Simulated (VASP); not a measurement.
# Li: energy along a vibration (SMASS = -2)

Li, Cmcm (no. 63), 2 atoms in the cell. LDA, energy along a line of displacements; PAW potentials Li_sv (LDA set).

Mode: transverse mode at X; Step along the mode (Å): 0.01.

## Input

INCAR:
```
GGA = CA
PREC = Accurate
ENCUT = 750
EDIFF = 1E-8
ALGO = Normal
LREAL = F
LASPH = T
ISMEAR = 1
SIGMA = 0.1
ISYM = 0
LWAVE = F
LCHARG = F
IBRION = 0
SMASS = -2
POTIM = 1
NSW = 9
NELMIN = 4
IWAVPR = 11
KPAR = 2
```

KPOINTS:
```
Automatic mesh
0
Gamma
  12 12 9
  0 0 0
```

POSCAR:
```
Li
1.0
    2.2020000000      2.2020000000      0.0000000000
   -2.2020000000      2.2020000000      0.0000000000
    0.0000000000      0.0000000000      4.4040000000
Li
2
Direct
   -0.0045413261      0.0045413261      0.0000000000
    0.5045413261      0.4954586739      0.5000000000

    0.0050000000   0.0000000000   0.0000000000
   -0.0050000000   0.0000000000   0.0000000000
```

Commands:
```
cat potpaw_LDA.64/Li_sv/POTCAR > POTCAR
mpirun -np 2 vasp_std > vasp.out
```

## Result

- Harmonic frequency (THz, negative if unstable): 6.89
- Force constant (eV/Å²): 0.67
- Cubic term (eV/Å³): 0.0
- Quartic term (eV/Å⁴): -2

Energy along the mode:

| Displacement (Å) | Energy (meV) |
|---|---|
| -0.040 | 0.534 |
| -0.030 | 0.302 |
| -0.020 | 0.135 |
| -0.010 | 0.034 |
| 0.000 | 0.000 |
| 0.010 | 0.034 |
| 0.020 | 0.135 |
| 0.030 | 0.302 |
| 0.040 | 0.534 |

OSZICAR:
```
N       E                     dE             d eps       ncg     rms          rms(c)
DAV:   1     0.545853229887E+01    0.54585E+01   -0.29915E+03  9100   0.960E+02
DAV:   2    -0.237915523750E+01   -0.78377E+01   -0.76139E+01 12012   0.848E+01
DAV:   3    -0.398640001256E+01   -0.16072E+01   -0.15964E+01 14588   0.343E+01
DAV:   4    -0.407176749230E+01   -0.85367E-01   -0.84919E-01 12684   0.771E+00
DAV:   5    -0.407282962514E+01   -0.10621E-02   -0.10621E-02 14455   0.908E-01    0.380E-01
DAV:   6    -0.407065746121E+01    0.21722E-02   -0.76254E-04 15561   0.204E-01    0.214E-01
DAV:   7    -0.406956302083E+01    0.10944E-02   -0.19044E-03 17045   0.304E-01    0.370E-02
DAV:   8    -0.406959223480E+01   -0.29214E-04   -0.25534E-04 13202   0.151E-01    0.479E-03
DAV:   9    -0.406959227260E+01   -0.37798E-07   -0.36375E-06 16303   0.189E-02    0.597E-04
DAV:  10    -0.406959226007E+01    0.12528E-07   -0.24691E-07 13881   0.465E-03    0.475E-04
DAV:  11    -0.406959225859E+01    0.14777E-08   -0.19693E-08 14203   0.174E-03
      1 T=   141. E= -.40514289E+01 F= -.40695923E+01 E0= -.40694477E+01  EK= 0.18163E-01 SP= 0.00E+00 SK= 0.00E+00
[... left out ...]
      8 T=   141. E= -.40516618E+01 F= -.40698251E+01 E0= -.40696804E+01  EK= 0.18163E-01 SP= 0.00E+00 SK= 0.00E+00
[... last step whole ...]
       N       E                     dE             d eps       ncg     rms          rms(c)
DAV:   1    -0.406950760134E+01    0.31754E-03   -0.22161E-01  9100   0.556E+00    0.803E-03
DAV:   2    -0.406959055652E+01   -0.82955E-04   -0.83075E-04 11620   0.334E-01    0.329E-03
DAV:   3    -0.406959224909E+01   -0.16926E-05   -0.17164E-05 15785   0.328E-02    0.108E-03
DAV:   4    -0.406959225671E+01   -0.76241E-08   -0.10134E-07 13111   0.254E-03    0.137E-04
DAV:   5    -0.406959225756E+01   -0.85089E-09   -0.27680E-09 14210   0.362E-04
      9 T=   141. E= -.40514289E+01 F= -.40695923E+01 E0= -.40694477E+01  EK= 0.18163E-01 SP= 0.00E+00 SK= 0.00E+00
```

Limits: NELMIN = 4 forces that many electronic steps, so a loose EDIFF looks better here than it is.

VASP 6.6.1 took 352 s on 2 cores (Intel Xeon Platinum 8259CL @ 2.50GHz (Skylake/Cascade Lake)), a shared host.
